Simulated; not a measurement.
CsI built on the h-MgO prototype at its r2SCAN geometry, run at 2 levels of theory. All values are calculated for a non-magnetic cell, which may be hypothetical.

The LDA input:
```yaml
crystal:
  lattice:
    - [6.6352541789, 0.0, 0.0]
    - [-3.3176270894, 5.7462986795, 0.0]
    - [0.0, 0.0, 7.7314368187]
  atoms:
    - { symbol: Cs, position: [0.3333333333, 0.6666666667, 0.25] }
    - { symbol: Cs, position: [0.6666666667, 0.3333333333, 0.75] }
    - { symbol: I, position: [0.6666666667, 0.3333333333, 0.25] }
    - { symbol: I, position: [0.3333333333, 0.6666666667, 0.75] }
kpoints:
  mp_grid: { grid: [6, 6, 4] }
  band_path:
    path:
      - [0.0, 0.0, 0.0]
      - [0.5, 0.0, 0.0]
      - [0.3333333333, 0.3333333333, 0.0]
      - [0.0, 0.0, 0.5]
      - [0.5, 0.0, 0.5]
      - [0.3333333333, 0.3333333333, 0.5]
    npoints: 1
hamiltonian:
  xc: lda
scf:
  occupations: { method: fixed }
  n_extra_bands: 5
output:
  forces: true
  stress: true
  eigenvalues: true
```

Main results, then, where recorded, the levels near the gap in eV from the Fermi energy (columns number the bands from 0), one row a point of the path (Γ, M, K, A, L, H):
```
Crystal: 4 atoms, lattice volume = 294.785 Å³
Symmetry: 24 space group operations
Space group: P63/mmc (ITA 194)
```
```
Basis set: ecut = 420 eV, 5665 PW (Γ)
k-points: 21 of 144
SCF 1 converged in 7 iterations: F = -25727.240268 eV  dr2 = 9.78e-9
Free energy (F): -25727.240268 eV
Fermi energy:    0.178100 eV
--- Stress (GPa, compression-positive) ---
       -0.828052       0.000000       0.000000
        0.000000      -0.828052       0.000000
        0.000000       0.000000      -1.044627
  P = ⅓ Tr σ = -0.9002 GPa (-9.002 kbar)
```
```tsv
band_22	band_23	band_24	band_25	band_26	band_27	band_28
-0.262	-0.262	-0.249	0.000	3.499	5.322	5.322
-0.241	-0.190	-0.114	-0.112	4.819	4.926	5.006
-0.254	-0.155	-0.155	-0.073	4.499	4.585	5.581
-0.309	-0.309	-0.309	-0.309	4.421	4.421	6.482
-0.278	-0.278	-0.200	-0.200	5.100	5.100	6.086
-0.275	-0.275	-0.190	-0.190	4.910	4.910	6.139
```

LDA gives a direct gap of 3.50 eV at Γ.

r2SCAN. Against the first input these blocks differ (the band path and keys that only write files left aside):
```yaml
hamiltonian:
  xc: r2scan
```

```
Basis set: ecut = 500 eV, 7433 PW (Γ)
k-points: 21 of 144
SCF 1 converged in 6 iterations: F = -26434.752090 eV  dr2 = 1.36e-8
Free energy (F): -26434.752090 eV
Fermi energy:    0.127799 eV
--- Stress (GPa, compression-positive) ---
        0.005304       0.000000       0.000000
        0.000000       0.005304       0.000000
        0.000000       0.000000       0.002343
  P = ⅓ Tr σ = 0.0043 GPa (0.043 kbar)
```
```tsv
band_22	band_23	band_24	band_25	band_26	band_27	band_28
-0.255	-0.255	-0.238	0.000	4.313	6.026	6.026
-0.237	-0.180	-0.113	-0.106	5.422	5.610	5.648
-0.248	-0.146	-0.146	-0.076	5.142	5.192	6.552
-0.298	-0.298	-0.298	-0.298	5.192	5.192	7.233
-0.265	-0.265	-0.196	-0.196	5.721	5.721	6.812
-0.262	-0.262	-0.185	-0.185	5.529	5.529	6.863
```

r2SCAN gives a direct gap of 4.31 eV at Γ. The mean stress is close to zero (0.00 GPa).

Totals of different functionals can't be compared.

Spin-orbit coupling is left out, which matters wherever the heavy atoms make up the band edges.

Time and hardware: 5 timed runs behind this (inputs of 4 atoms) took 12 to 65 s of wall time each (median 28 s), on 2 threads (processor not recorded). Of these: LDA single point, 12 s; r2SCAN single point, 28 s; r2SCAN relaxation, 65 s. This isn't a like-for-like benchmark. The program was a development build.
